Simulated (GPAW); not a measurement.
# CuO (P4/nmm) in GPAW: convergence with bands over the usual count

Aim: find how far bands over the usual count must go before the results for CuO settle, at LDA. This setting moves, with any that are tied to it; all else stays.

All numbers are computed with GPAW 26.7.0; they aren't measurements. Logs are shortened: lines on timing, memory, paths and dates and some standing lists are left out, and cuts for length are marked. The log counts tension as positive stress, the text compression.

## (1) The crystal as given

Symmetry: P4/nmm, No. 129, tetragonal system. The conventional cell has a = 3.175 Å, b = 3.175 Å, c = 4.650 Å, α = 90.00°, β = 90.00°, γ = 90.00°. Cu (site symmetry -4m2) is surrounded by 4 O at 2.02 Å and 4 Cu at 2.25 Å. O (site symmetry 4mm) has 4 Cu at 2.02 Å as nearest neighbours.

The cell was built by a generator and needn't be a form met in nature.

## (2) With bands over the usual count 0.72

Input file run.py:

```python
from ase.dft.bandgap import bandgap
from ase.io import read, write
from ase.units import GPa
from gpaw import GPAW, PW

atoms = read('POSCAR')

calc = GPAW(mode=PW(800),
            xc='LDA',
            kpts={'size': (5, 5, 4), 'gamma': True},
            occupations={'name': 'fermi-dirac', 'width': 0.05},
            nbands=24,
            convergence={'density': 1e-05, 'energy': 1e-05},
            maxiter=100,
            txt='gpaw.txt')
atoms.calc = calc
energy = atoms.get_potential_energy()
forces = atoms.get_forces()
stress = atoms.get_stress()
calc.write('gs.gpw')
write('result.traj', atoms)
print(f'Energy: {energy:.6f} eV')
print('Forces (eV/A):')
print(forces.round(4))
print('Stress (GPa):', (stress / GPa).round(3))
print('Fermi level:', round(calc.get_fermi_level(), 4), 'eV')
print(f'Gap: {bandgap(calc)[0]:.4f} eV, direct: {bandgap(calc, direct=True)[0]:.4f} eV')
```

Input file POSCAR:

```
CuO
1.0
    3.1754955000      0.0000000000      0.0000000000
    0.0000000000      3.1754955000      0.0000000000
    0.0000000000      0.0000000000      4.6495318700
Cu O
2 2
Direct
    0.0000000000      0.0000000000      0.0000000000
    0.5000000000      0.5000000000      0.0000000000
    0.5000000000      0.0000000000      0.2670000000
    0.0000000000      0.5000000000      0.7330000000
```

Potentials or basis: the program's PAW data sets (release 1.2.1) made for this functional, pw.

Command:

```console
> OMP_NUM_THREADS=1 python run.py
```

gpaw.txt:

```text
__  _  _
 | _ |_)|_||  |
 |__||  | ||/\| - 26.7.0

Input parameters:
  mode=PW(ecut=800.0),
  convergence={'density': 1e-05, 'energy': 1e-05},
  kpts=MonkhorstPack(size=(5, 5, 4), gamma=True),
  maxiter=100,
  nbands=24,
  occupations=Occupations(name='fermi-dirac', width=0.05),
  xc=XC(name='LDA')

Diagonalizing LCAO Hamiltonian
Converting LCAO to pw mode
   .-------.
  /|       |
 * |       |
 |O|       |
 | |       |
 | |       |
 | .-O-----.
 |/   Cu  /
 Cu------*

Atoms  # Å, Bohr magnetons
|   | symbol |        x |        y |        z |    initial magnetic moments |
|---|--------|----------|----------|----------|-----------------------------|
| 0 |     Cu | 0.000000 | 0.000000 | 0.000000 | ( 0.0000,  0.0000,  0.0000) |
| 1 |     Cu | 1.587748 | 1.587748 | 0.000000 | ( 0.0000,  0.0000,  0.0000) |
| 2 |      O | 1.587748 | 0.000000 | 1.241425 | ( 0.0000,  0.0000,  0.0000) |
| 3 |      O | 0.000000 | 1.587748 | 3.408107 | ( 0.0000,  0.0000,  0.0000) |

Unit cell  # Å
| periodic |        x |        y |        z |  lengths |    angles |
|----------|----------|----------|----------|----------|-----------|
|      yes | 3.175495 | 0.000000 | 0.000000 | 3.175495 | 90.000000 |
|      yes | 0.000000 | 3.175495 | 0.000000 | 3.175495 | 90.000000 |
|      yes | 0.000000 | 0.000000 | 4.649532 | 4.649532 | 90.000000 |

Number of symmetries: 8
Symmetry operations  # r_c * U_cc + t_c -> r_c
|   | kind |            matrix            |
|---|------|------------------------------|
| 0 |  E   |  1, 0, 0,  0, 1, 0,  0, 0, 1 |
| 1 |  σ   |  1, 0, 0,  0,-1, 0,  0, 0, 1 |
| 2 |  C2  |  0, 1, 0,  1, 0, 0,  0, 0,-1 |
| 3 |  S4  |  0, 1, 0, -1, 0, 0,  0, 0,-1 |
| 4 |  S4  |  0,-1, 0,  1, 0, 0,  0, 0,-1 |
| 5 |  C2  |  0,-1, 0, -1, 0, 0,  0, 0,-1 |
| 6 |  σ   | -1, 0, 0,  0, 1, 0,  0, 0, 1 |
| 7 |  C2  | -1, 0, 0,  0,-1, 0,  0, 0, 1 |

BZ-sampling:
  Number of BZ points: 100
  Number of IBZ points: 18

  Monkhorst-Pack size: [5, 5, 4]
  Monkhorst-Pack shift: [0.0, 0.0, 0.125]

K-points  # in reciprocal-cell coordinates
|     |                                coordinates |     weight |
|-----|--------------------------------------------|------------|
|   0 | (  0.00000000,   0.00000000,   0.00000000) | 0.01000000 |
|   1 | (  0.00000000,   0.00000000,   0.25000000) | 0.02000000 |
|   2 | (  0.00000000,   0.00000000,   0.50000000) | 0.01000000 |
|   3 | (  0.20000000,   0.00000000,   0.00000000) | 0.04000000 |
|   4 | (  0.20000000,   0.00000000,   0.25000000) | 0.08000000 |
|   5 | (  0.20000000,   0.00000000,   0.50000000) | 0.04000000 |
|   6 | (  0.20000000,   0.20000000,   0.00000000) | 0.04000000 |
|   7 | (  0.20000000,   0.20000000,   0.25000000) | 0.08000000 |
|   8 | (  0.20000000,   0.20000000,   0.50000000) | 0.04000000 |
|   9 | (  0.40000000,   0.00000000,   0.00000000) | 0.04000000 |
| ... |                                            |            |
|  17 | (  0.40000000,   0.40000000,   0.50000000) | 0.04000000 |

Plane wave coefficients: 2440
Cutoff: 800.0 eV

Spin-components: 1 (collinear spins)
Bands:           24
Projectors:      22
Spin-degeneracy: 2
Datatype:        complex128

Parallelization:
  kpt:    1
  domain: 1
  band:   1

Density:
  Valence electrons: 34.0
  Components: 1
  Grid points: [21 21 32]
  Charge: 0.0  # |e|

Potential:
  Grid points: [21 21 32]

species:
  Cu:
    name:    Copper
    Z:       29.0
    valence: 11
    core:    18
    charge:  0.0  # [|e|]
    compensation charges:
      type: gauss
      rc: 0.33  # [Å]
      lmax: 2
    cutoffs:
      filter: 2.06  # [Å]
      core: 2.43  # [Å]
    projectors
    | kind |    occ | energy [eV] | rcut [Å] |
    |------|--------|-------------|----------|
    |   4s |  1.000 |      -4.857 |    1.164 |
    |   4p |  0.000 |      -0.783 |    1.164 |
    |   3d | 10.000 |      -5.324 |    1.058 |
    |    s |        |      22.354 |    1.164 |
    |    p |        |      26.429 |    1.164 |
    |    d |        |      21.887 |    1.058 |

    Using partial waves for Cu as LCAO basis

  O:
    name:    Oxygen
    Z:       8.0
    valence: 6
    core:    2
    charge:  0.0  # [|e|]
    compensation charges:
      type: gauss
      rc: 0.21  # [Å]
      lmax: 2
    cutoffs:
      filter: 1.17  # [Å]
      core: 0.83  # [Å]
    projectors
    | kind |    occ | energy [eV] | rcut [Å] |
    |------|--------|-------------|----------|
    |   2s |  2.000 |     -23.752 |    0.688 |
    |   2p |  4.000 |      -9.195 |    0.598 |
    |    s |        |       3.459 |    0.688 |
    |    p |        |      18.016 |    0.598 |
    |    d |        |       0.000 |    0.619 |

    Using partial waves for O as LCAO basis

Reference energy: -93958.010232  # eV

eigensolver:
  PPCG
  Converge bands: occupied
  niter=2

density mixing:
  MSR1-Mixer
  Pratt-step length: 0.05
  Maximum mixing coefficient: 0.75
  Old densities: 10
  SVD Regularization: 0.005
  Good broyden scale: 1.0
  Trust region scale: 1.0
  Backstep threshold: 4.0
  History deletion threshold: 6.0
  Fourier metric: weight=20.0, sigma=0.015

occupation numbers:
  Fermi-Dirac:
    width: 0.0500  # eV

poisson solver:
  ecut: 6400.0  # eV

xc functional:
  name: None

convergence criteria:
- Maximum integral of absolute [dens]ity change: 1e-05 electrons / valence electron
- Maximum [total energy] change in last 3 cyles: 1e-05 eV / valence electron
- Maximum integral of absolute [eigenst]ate change: 4e-08 eV^2 / valence electron
maximum number of iterations: 100

SCF iterations
|iter     | |      energy | eigst |  dens |
|---------|-|-------------|-------|-------|
|iter:   1| |  -26.944781 | +0.53 |       |
|iter:   2| |  -23.275712 | -1.03 | -0.84 |
|iter:   3| |  -20.485808 | -0.44 | -0.95 |
|iter:   4| |  -20.079103 | -1.80 | -1.43 |
|iter:   5| |  -19.991062 | -2.61 | -1.72 |
|iter:   6| |  -19.985528 | -3.25 | -2.24 |
|iter:   7| |  -19.984364 | -4.23 | -2.59 |
|iter:   8| |  -19.984678 | -4.25 | -2.91 |
|iter:   9| |  -19.984245 | -4.59 | -2.81 |
|iter:  10| |  -19.984269 | -6.26 | -3.71 |
|iter:  11| |  -19.984273c| -6.88 | -4.11 |
|iter:  12| |  -19.984270c| -7.72c| -4.87 |
|iter:  13| |  -19.984269c| -8.23c| -5.29c|

Converged in 13 steps
Energy contributions relative to reference atoms: (reference = -93958.010232)

Energy contributions:
  Kinetic:           8.331021
  Coulomb:         -11.599996
  Zero:              0.580816
  External:          0.000000
  Xc:              -17.267556
  Entropy:          -0.057108
  Spinorbit:         0.000000
  ----------------------------
  Free energy:     -20.012823
  Extrapolated:    -19.984269

dipole moment: (-15.876145, -15.876145, -20.327905)  # |e|*Ang

Fermi level: 3.366
Eigenvalues  # (at kpt = [0.000, 0.000, 0.000])
| band index |      eig [eV] | occ [0-2] |
|------------|---------------|-----------|
|          0 |       -14.848 |     2.000 |
|        ... |               |           |
|          8 |        -0.261 |     2.000 |
|          9 |         1.514 |     2.000 |
|         10 |         1.524 |     2.000 |
|         11 |         2.069 |     2.000 |
|         12 |         2.271 |     2.000 |
|         13 |         2.271 |     2.000 |
[... 8 lines left out ...]
|         22 |        15.268 |     0.000 |
|         23 |        15.347 |     0.000 |

No gap
No difference between direct/indirect transitions

Forces  # eV/Ang
|        x |       y |        z |
|----------|---------|----------|
|  0.00000 | 0.00000 |  0.00000 |  # Cu   0
|  0.00000 | 0.00000 |  0.00000 |  # Cu   1
|  0.00000 | 0.00000 | -1.50965 |  # O    2
| -0.00000 | 0.00000 |  1.50965 |  # O    3

Stress tensor  # eV/Ang^3
|         x |         y |        z |
|-----------|-----------|----------|
| -0.104872 |  0.000000 | 0.000000 |
|  0.000000 | -0.104872 | 0.000000 |
|  0.000000 |  0.000000 | 0.111910 |

# Writing to gs.gpw (mode='')
```

Run time: 13 s. Hardware: 1 thread of Intel Xeon 6975P-C (Granite Rapids), shared host; peak memory 0.18 GiB.

What came out:

```
Free energy            : -20.0128 eV
Pressure               : 5.2 GPa
Largest force          : 1.510 eV/Å
Band gap on the k mesh : none (metal or under the smearing width)
```

## (3) With bands over the usual count 0.8

run.py, as its differences from that of step 2:

```diff
@@ -11,3 +11,3 @@
             occupations={'name': 'fermi-dirac', 'width': 0.05},
-            nbands=24,
+            nbands=26,
             convergence={'density': 1e-05, 'energy': 1e-05},
```

POSCAR is that of step 2.

Potentials or basis: the program's PAW data sets (release 1.2.1) made for this functional, pw.

Command:

```console
> OMP_NUM_THREADS=1 python run.py
```

It took 14 s on 1 thread of Intel Xeon 6975P-C (Granite Rapids), shared host; peak memory 0.18 GiB.

Results (log left out):

```yaml
Free_energy: -20.0128 eV
Pressure: 5.2 GPa
Largest_force: 1.510 eV/Å
Band_gap_on_the_k_mesh: none (metal or under the smearing width)
```

## (4) With bands over the usual count 0.9

run.py, as its differences from that of step 3:

```diff
@@ -11,3 +11,3 @@
             occupations={'name': 'fermi-dirac', 'width': 0.05},
-            nbands=26,
+            nbands=30,
             convergence={'density': 1e-05, 'energy': 1e-05},
```

POSCAR is that of step 3.

Command:

```console
> OMP_NUM_THREADS=1 python run.py
```

Wall time 16 s (1 thread of Intel Xeon 6975P-C (Granite Rapids), shared host); peak memory 0.18 GiB.

The run converged. Its results:

| Property | Result |
| --- | --- |
| Free energy | -20.0128 eV |
| Pressure | 5.2 GPa |
| Largest force | 1.510 eV/Å |
| Band gap on the k mesh | none (metal or under the smearing width) |

## (5) With bands over the usual count 1

run.py, as its differences from that of step 4:

```diff
@@ -11,3 +11,3 @@
             occupations={'name': 'fermi-dirac', 'width': 0.05},
-            nbands=30,
+            nbands=33,
             convergence={'density': 1e-05, 'energy': 1e-05},
```

POSCAR is that of step 4.

Command:

```console
> OMP_NUM_THREADS=1 python run.py
```

It took 18 s on 1 thread of Intel Xeon 6975P-C (Granite Rapids), shared host; peak memory 0.19 GiB.

It converged, with:

* Free energy: -20.0128 eV
* Pressure: 5.2 GPa
* Largest force: 1.510 eV/Å
* Band gap on the k mesh: none (metal or under the smearing width)

## (6) With bands over the usual count 1.3

run.py, as its differences from that of step 5:

```diff
@@ -11,3 +11,3 @@
             occupations={'name': 'fermi-dirac', 'width': 0.05},
-            nbands=33,
+            nbands=42,
             convergence={'density': 1e-05, 'energy': 1e-05},
```

POSCAR is that of step 5.

Potentials or basis: the program's PAW data sets (release 1.2.1) made for this functional, pw.

Command:

```console
> OMP_NUM_THREADS=1 python run.py
```

It took 20 s on 1 thread of Intel Xeon 6975P-C (Granite Rapids), shared host; peak memory 0.19 GiB.

It converged, with:

```
Free energy            : -20.0128 eV
Pressure               : 5.2 GPa
Largest force          : 1.510 eV/Å
Band gap on the k mesh : none (metal or under the smearing width)
```

## (7) With bands over the usual count 1.7

run.py, as its differences from that of step 6:

```diff
@@ -11,3 +11,3 @@
             occupations={'name': 'fermi-dirac', 'width': 0.05},
-            nbands=42,
+            nbands=55,
             convergence={'density': 1e-05, 'energy': 1e-05},
```

POSCAR is that of step 6.

Command:

```console
> OMP_NUM_THREADS=1 python run.py
```

Wall time 27 s (1 thread of Intel Xeon 6975P-C (Granite Rapids), shared host); peak memory 0.2 GiB.

It converged, with:

* Free energy: -20.0128 eV
* Pressure: 5.2 GPa
* Largest force: 1.510 eV/Å
* Band gap on the k mesh: none (metal or under the smearing width)

## (8) With bands over the usual count 2.5

run.py, as its differences from that of step 7:

```diff
@@ -11,3 +11,3 @@
             occupations={'name': 'fermi-dirac', 'width': 0.05},
-            nbands=55,
+            nbands=81,
             convergence={'density': 1e-05, 'energy': 1e-05},
```

POSCAR is that of step 7.

Command:

```console
> OMP_NUM_THREADS=1 python run.py
```

Run time: 41 s. Hardware: 1 thread of Intel Xeon 6975P-C (Granite Rapids), shared host; peak memory 0.23 GiB.

The run converged. Its results:

* Free energy: -20.0128 eV
* Pressure: 5.2 GPa
* Largest force: 1.510 eV/Å
* Band gap on the k mesh: none (metal or under the smearing width)

## (9) The series at a glance

```csv
bands over the usual count,"energy less the tightest run, at zero smearing (meV/atom)",SCF cycles,CPU time (s),peak memory (GiB)
0.72,0.00,13,13,0.18
0.8,0.00,13,14,0.18
0.9,0.00,13,16,0.18
1,0.00,13,18,0.19
1.3,0.00,13,20,0.19
1.7,0.00,13,27,0.2
2.5,0.00,13,41,0.23
```

Against the tightest run, the energy stays within 1 meV/atom from 0.72 on. The tightest run that finished is the yardstick and may itself not be fully converged.

Caveats: all runs use coarse meshes; with this Cu data set, volumes or pressures lay over 1.5 % or 2 GPa off other programs in two to four cells of ten; the run has no spin polarisation; semilocal functionals often make such compounds metallic where correlation or magnetic order opens a gap, which also shifts bond lengths; forces of over 1 eV/Å show positions far from the minimum, so gaps and moduli don't describe the material at rest.
